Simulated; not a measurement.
# LaSb: a single-point run

The task is a single-point run on LaSb. The structure is shown as the input types it.

Computed with an electronic-structure code (density functional or hybrid calculation with the settings of its input, plane waves (as first typed), unless a step's input says otherwise).

3 further runs of the same task are left out: 2 for a known fault of the program, 1 that didn't finish.

## (1) Starting point

The structure is cubic, space group Fm-3m (No. 225). The conventional cell has a = 6.563 Å, b = 6.563 Å, c = 6.563 Å, α = 90.00°, β = 90.00°, γ = 90.00°. La (site symmetry m-3m) has 6 Sb at 3.28 Å as nearest neighbours. Sb (site symmetry m-3m) is surrounded by 6 La at 3.28 Å.

Structure file:

```xyz
2
Lattice="0.0000 3.2814 3.2814 3.2814 0.0000 3.2814 3.2814 3.2814 0.0000" Properties=species:S:1:pos:R:3 pbc="T T T"
La    0.0000    0.0000    0.0000
Sb    3.2814    3.2814    3.2814
```

## (2) Input and run

Contents of input.yaml:

```yaml
crystal:
  lattice:
    - [0.0, 3.2813904529, 3.2813904529]
    - [3.2813904529, 0.0, 3.2813904529]
    - [3.2813904529, 3.2813904529, 0.0]
  atoms:
    - { symbol: La, position: [0.0, 0.0, 0.0] }
    - { symbol: Sb, position: [0.5, 0.5, 0.5] }
kpoints:
  mp_grid: { grid: [4, 4, 4] }
hamiltonian:
  xc: pbe
scf:
  occupations: { method: fermi_dirac, width: 0.02 }
  n_extra_bands: 4
  mixing: { beta: 0.005 }
  max_iter: 92
output:
  forces: true
  stress: true
  eigenvalues: true
```

Started as:

```bash
> dft run input.yaml --threads 4 --pin off --max-ram 3686MiB --backend cpu --events-out ev --progress --plain --runs-dir out
```

What happens when this is run?

The program finished normally, with warnings (negative dielectric reading). That alone doesn't make the input a sound one.

In the input, scf.mixing.beta is 0.005. The risk: mixing too weak. Here it converged all the same; such a setting changes the road, not the converged state.

The test: delete scf.mixing.beta (the default then holds).

Of two timed runs behind this (inputs of 2 atoms), the shorter needed 1.8 s of wall time and the longer 3.1 s, on 4 threads (processor not recorded). Among them: PBE single point, 1.8 s. The program was a development build.
